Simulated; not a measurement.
input.yaml

```yaml
crystal:
  lattice:
    - [4.5494072713, 0.0, 0.0]
    - [-2.2747036357, 3.9399022691, 0.0]
    - [0.0, 0.0, 2.7173970015]
  atoms:
    - { symbol: Au, position: [1.0, 1.0, 0.0] }
    - { symbol: Au, position: [0.3333333333, 0.6666666667, 0.5] }
    - { symbol: Au, position: [0.6666666667, 0.3333333333, 0.5] }
hamiltonian:
  xc: lda
  pseudopotentials:
    kind: paw
    paw:
      Au: "pseudopotentials/Au.paw"
basis:
  ecutwfc: 420
  fft_grid_basis: typed
kpoints:
  mp_grid: { grid: [11, 11, 15], shift: [0, 0, 0] }
magnetization:
  spin_polarized: false
scf:
  occupations: { method: fermi_dirac, width: 0.1 }
output:
  stress: true
```

Output

```
Warning: the record states the generating functional pbe (its physics header spells it `PBE`), which answers neither for hamiltonian.xc's functional nor for the lda family's — results may be inconsistent (PPs are generated against a specific XC)
Engine: dft, aarch64-unknown-linux-gnu
Pseudopotentials: kind: paw
Pseudopotential: Au, paw, valence charge 19, recommended cutoff 420 eV (normal) 
Functional definition: SPW92
  exchange = slater_x
  correlation = pw_c
Crystal: 3 atoms, lattice volume = 48.707 Å³
Basis set: ecut = 420 eV, 951 PW (Γ)
Bands: 33, of which v1, the nominal top of the filled ones, is band 29 counted from 1 (28 counted from 0)
Symmetry: 24 space group operations
Space group: P6/mmm (ITA 191), of the structure as read, at distance tolerance 3.7e-5 Å
k-points: 128 of 1815
Non-local potential: Au, projectors of the file, l = 0: 3, l = 1: 2, l = 2: 2, l = 3: 1
PAW form: soft (Blöchl's): semilocal exchange-correlation on the pseudo side does not see the compensation charge
PAW frozen core: Au, regenerated for the run's functional, and the local potential with it (the file was generated under x = pbe(κ = 0.804, μ = 0.2195149727645171), c = pbe(β = 0.06672455060314922))
PAW one-centre angular grid: Au, 590 points (default); XC on 64 Gauss nodes
Initial density: superposition of atomic densities (neutral atoms: chi_scale 0, normalization atom), corrected by the library's trained network
Initial wavefunctions: pseudopotential atomic-orbital guess
Functional: x = slater, c = lda
SCF iter   1: F=—  HF=-38594.589729 eV  |F-HF|=—  |Δ(HF+E_count)|=         —  Δρ=8.13e-3  dr2=1.86e-2  ethr=1.77e-3  ⟨swp⟩=5.2  Hψ=14016  notcnv=0
SCF iter   2: F=—  HF=-38594.586724 eV  |F-HF|=—  |Δ(HF+E_count)|=   3.01e-3  Δρ=4.04e-3  dr2=3.79e-3  ethr=3.25e-5  ⟨swp⟩=2.2  Hψ=7370  notcnv=0
SCF iter   3: F=—  HF=-38594.585421 eV  |F-HF|=—  |Δ(HF+E_count)|=   1.30e-3  Δρ=5.77e-4  dr2=5.77e-5  ethr=6.65e-6  ⟨swp⟩=2.0  Hψ=5776  notcnv=0
SCF iter   4: F=—  HF=-38594.585426 eV  |F-HF|=—  |Δ(HF+E_count)|=   4.86e-6  Δρ=8.22e-5  dr2=2.20e-6  ethr=1.01e-7  ⟨swp⟩=2.1  Hψ=7294  notcnv=0
SCF iter   5: F=—  HF=-38594.585425 eV  |F-HF|=—  |Δ(HF+E_count)|=   2.21e-7  Δρ=2.04e-5  dr2=3.41e-7  ethr=3.86e-9  ⟨swp⟩=2.1  Hψ=7315  notcnv=0
SCF iter   6: F=-38594.585425 eV  HF=-38594.585425 eV  |F-HF|=2.54e-8  |Δ(HF+E_count)|=   6.51e-8  Δρ=8.41e-6  dr2=4.04e-8  ethr=1.75e-10  ⟨swp⟩=4.1  Hψ=13992  notcnv=0
SCF 1 converged in 6 iterations: F = -38594.585425 eV  dr2 = 4.04e-8
SCF converged after 6 iterations
Free energy (F): -38594.585425 eV
Harris-Foulkes:  -38594.585425 eV  (|F-HF|=2.54e-8)
Internal energy: -38594.556228 eV  (E = F + TS)
E sigma→0 (E₀):  -38594.570827 eV
Entropy (-TS):   -0.029197 eV (-9.732 meV/atom)
Fermi energy:    21.611345 eV
--- Per-component energies (eV) ---
  E_band       = -577.937731
  E_kinetic    = 1820.062135
  E_local      = -4940.859493  (includes V_loc(G=0)·N_el)
  E_nonlocal   = 243.738364
  E_hartree    = 2114.257329
  E_xc         = -682.460512
  E_vxc        = -828.082773  (∫ρ·V_xc dr)
  E_paw        = -28270.454346  (= ΣΔE_a)
  E_vpaw       = -1101.322299  (= ΣTr[D̂ρ^β])
  E_aug_tail   = 0.003823  (compensation charges beyond the density's cutoff)
  E_ewald      = -8880.411681
  E_core_change = 1.568153  (= ΣΔE_core)
  E_smearing   = -0.029197  (= −TS)
  E_closure    = 0.000000  (closes the sum)
  Σ components = -38594.585425   (vs F -38594.585425, Δ=0.00e0)
--- Stress (GPa, compression-positive) ---
        8.749477      -0.000000       0.000000
       -0.000000       8.749477      -0.000000
        0.000000      -0.000000       7.619200
  P = ⅓ Tr σ = 8.3727 GPa (83.727 kbar)
```

Timing: the run behind this (3 atoms in its input) took 5.2 s of wall time on 2 threads (processor not recorded). The program was a development build.
